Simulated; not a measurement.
Elements on the sites of an ideal zinc blende lattice, at a guessed lattice constant:

```
B N Al Ga In
1.0
     2.11888    2.11888    4.23775
    -2.11888   -2.11888    4.23775
     6.35663   -4.23775    2.11888
B N Al Ga In
3 10 1 5 1
Direct
  0.20000 0.00000 0.60000
  0.80000 0.00000 0.40000
  0.70000 0.50000 0.60000
  0.57500 0.87500 0.60000
  0.47500 0.37500 0.80000
  0.97500 0.87500 0.80000
  0.37500 0.87500 0.00000
  0.77500 0.87500 0.20000
  0.67500 0.37500 0.40000
  0.17500 0.87500 0.40000
  0.07500 0.37500 0.60000
  0.87500 0.37500 0.00000
  0.27500 0.37500 0.20000
  0.40000 0.00000 0.20000
  0.60000 0.00000 0.80000
  0.00000 0.00000 0.00000
  0.30000 0.50000 0.40000
  0.50000 0.50000 0.00000
  0.90000 0.50000 0.20000
  0.10000 0.50000 0.80000
```

Cell and atoms were relaxed without symmetry on coarser meshes and computed once more. These are results of DFT PBE, scalar-relativistic, plane waves, PAW, not measurements.

Plane waves to 420 eV, a k mesh through Γ of 5×5×3 on the computed 20-atom cell and Gaussian smearing (0.02 eV); no spin polarisation.

The relaxation ran on 3×3×2 (shifted) and then 4×4×3 k points with a smearing of 0.1 eV, from sites shaken by 0.02 Å.

**Question.** What does the relaxation give?

**Answer.** A volume of 10.46 Å³/atom and a gap on the mesh of 1.57 eV. It lies 0.47 eV/atom below the elements' standard states (static lattices, no corrections for gases). The atoms leave their sites by 0.30 Å (root mean square) and 0.58 Å at most, and the cell stretches by up to 6.1 % at fixed volume.

```xyz
20
Lattice="2.3849 2.4164 4.4163 -2.1330 -2.1536 4.1589 6.5377 -4.2023 2.2013" Properties=species:S:1:pos:R:3 pbc="T T T"
B     4.0082   -2.3248    1.8856
B     2.3204   -2.1575    8.2275
B     4.5238   -1.7684    6.4424
N     3.5576   -2.5000    7.5418
N     5.4276   -2.7703    5.6344
N     5.4566   -2.8425    9.9365
N    -0.9856   -1.0145    5.4154
N     1.4306   -1.0679    7.5920
N     3.7485   -0.8772    5.2358
N     1.4296   -3.2074    5.5611
N     3.1141   -3.1240    2.8125
N     1.3322    1.1521    5.4836
N     1.1393   -0.9956    3.2379
Al    2.3497    0.0515    2.2749
Ga    4.4240   -3.9002    8.5661
Ga    0.0469   -0.0444    0.0858
Ga    2.3236   -2.0805    4.3007
Ga    6.6299   -4.0121    6.5418
Ga    2.5823    0.1243    6.5047
In    4.3252   -4.0569    4.3337
```

The gap is read on a mesh, which can miss the band edges, so it can be too wide.

Cost: 2 runs of about 9.9 core-minutes in all (earlier runs that led there not counted), on Arm Neoverse V2 (shared hosts).